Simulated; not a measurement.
Single sheet of WSe2 (a trial structure of the 1H type):

```
CELL_PARAMETERS angstrom
3.28569 0.00000 0.00000
-1.64284 2.84549 0.00000
0.00000 0.00000 32.00000
ATOMIC_POSITIONS crystal
W 0.00000 0.00000 0.50000
Se 0.33333 0.66667 0.55264
Se 0.33333 0.66667 0.44736
```

These are results of DFT PBE+D3(BJ), scalar-relativistic, plane waves, PAW, not measurements. Plane waves to 420 eV, a k mesh through Γ of 12×12×1 on the computed 6-atom cell and Gaussian smearing (0.02 eV); no spin polarisation. No periodic images along c.

Two copies are stacked at this cell; shifts count in fractions of a and b, turns are about the origin, and heights relax. Binding counts from two free sheets, negative where bound; one atom of each layer keeps its place in the plane.

**Question.** Order the stackings from most to least strongly bound.
A. Upper layer shifted by (0.667, 0.333)
B. Upper layer turned by 180 degrees and shifted by (0.667, 0.333)
C. Upper layer turned by 180 degrees and shifted by (0.333, 0.667)
D. Upper layer shifted by (0.333, 0.667)
E. Upper layer turned by 180 degrees and shifted by (0, 0)
F. Upper layer turned by 180 degrees and shifted by (0.5, 0)
G. Upper layer shifted by (0, 0)
H. Upper layer shifted by (0.5, 0)

**Answer.** C (-35.4 meV/Å²), D (-34.7 meV/Å²), A (-34.7 meV/Å²), H (-32.3 meV/Å²), E (-31.9 meV/Å²), F (-28.1 meV/Å²), B (-24.2 meV/Å²), G (-23.6 meV/Å²).

Spin–orbit coupling is left out, which can shift energies with elements as heavy as these.

Wall time of the runs, where recorded: PBE+D3(BJ) cell relaxation (3 atoms), 59 s on one thread of Intel Xeon at 2.7 GHz; PBE+D3(BJ) relaxation (8 runs, 6 atoms), 94 s to 7.9 min each on 2 threads of Arm Neoverse V1. Launch command of the longest: `dft run input.yaml --threads 2 --pin off --max-ram 5120MiB --backend cpu --events-out ev --progress --plain --runs-dir out`. This isn't a like-for-like benchmark. The hosts were shared with other jobs. The program was a development build.
